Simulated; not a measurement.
# Rh, hcp: geometry optimisation

Level of theory: DFT, RPBE, plane waves (420 eV) with PAW, scalar-relativistic. (PAW data from PBE, frozen cores regenerated.)

k-point mesh 13×13×7, Fermi-Dirac smearing 0.1 eV, no spin polarisation. Cell and atoms relax.

Starting structure:

```
Rh
1.0
     2.68919    0.00000    0.00000
    -1.34460    2.32891    0.00000
     0.00000    0.00000    4.39145
Rh
2
Direct
  0.33333 0.66667 0.25000
  0.66667 0.33333 0.75000
```

Q: What cell does the relaxation end in?

A: P6_3/mmc with a = 2.743 Å, c = 4.418 Å (c/a = 1.611); 14.39 Å³ per atom against 13.75 at the start (4.7 %).

Q: How much energy does the relaxation gain?

A: 24.0 meV per atom.

Time and hardware: the RPBE relaxation behind this (2 atoms in its input) took 5.6 s of wall time on 2 threads of Intel Xeon Platinum 8488C (Sapphire Rapids). The host was shared, so the time is rough. The program was a development build.
